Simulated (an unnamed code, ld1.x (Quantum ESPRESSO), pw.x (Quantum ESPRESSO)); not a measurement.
# What a changed setting does to a pw.x run (fcc S)

Potential: norm-conserving Troullier–Martins (Kleinman–Bylander form), ld1.x (Quantum ESPRESSO) 7.5, PBEsol; core [Ne], reference 3s2 3p4; waves: 3s (bound): rc 1.25 bohr; 3p (bound): rc 1.30 bohr; 3d channel at 0.15 Ry: rc 1.30 bohr; local part: the d channel; core correction: a·sin(br)/r model core inside 0.65 bohr.

The reference run (k-mesh 14³, cutoffs 120/480 Ry, Fermi–Dirac 0.01 Ry, mixing_beta 0.4, conv_thr 1e-9, no spin) gives -1.60 GPa at 14.990 Å³/atom, where all-electron LAPW gives -0.29 GPa. This run, with its own iteration cap, changes electron_maxstep to 4, a wrong or extreme entry chosen on purpose.

```
&control
  calculation='scf', prefix='x', pseudo_dir='./', outdir='./tmp', tstress=.true., disk_io='none'
/
&system
  ibrav=0, nat=1, ntyp=1, ecutwfc=120, ecutrho=480, nbnd=10,
  occupations='smearing', smearing='fd', degauss=0.01
/
&electrons
  conv_thr=1e-09, mixing_beta=0.4, electron_maxstep=4
/
ATOMIC_SPECIES
S 1.0 S.UPF
CELL_PARAMETERS angstrom
  0.00000000 1.95699874 1.95699874
  1.95699874 0.00000000 1.95699874
  1.95699874 1.95699874 0.00000000
ATOMIC_POSITIONS crystal
S 0.0000 0.0000 0.0000
K_POINTS automatic
14 14 14 0 0 0
```

```bash
pw.x < S.scf.in > S.scf.out
```

**Question.** How does the run end?

**Answer.** It does not reach self-consistency within its iteration cap.

```
Message from routine setup:
     using ibrav=0 with symmetry is DISCOURAGED, use correct ibrav instead
     lattice parameter (alat)  =       5.2300  a.u.
     unit-cell volume          =     101.1575 (a.u.)^3
     number of electrons       =         6.00
     number of Kohn-Sham states=           10
     kinetic-energy cutoff     =     120.0000  Ry
     charge density cutoff     =     480.0000  Ry
     scf convergence threshold =      1.0E-09
     Exchange-correlation= PBESOL
     number of k points=   104  Fermi-Dirac smearing, width (Ry)=  0.0100
     iteration #  1     ecut=   120.00 Ry     beta= 0.40
     total energy              =     -30.20356995 Ry
     estimated scf accuracy    <       0.00100959 Ry
     iteration #  2     ecut=   120.00 Ry     beta= 0.40
     total energy              =     -30.20354506 Ry
     estimated scf accuracy    <       0.00022643 Ry
     iteration #  3     ecut=   120.00 Ry     beta= 0.40
     total energy              =     -30.20356786 Ry
     estimated scf accuracy    <       0.00000536 Ry
     iteration #  4     ecut=   120.00 Ry     beta= 0.40
     total energy              =     -30.20356884 Ry
     estimated scf accuracy    <          4.6E-09 Ry
     convergence NOT achieved after   4 iterations: stopping
     Message from routine punch:
     Nothing written, as per user request (disk_io='none')
```

The run took about 22 s on one core of a shared host (Neoverse-V1, 32 threads, 247 GiB, load 24).
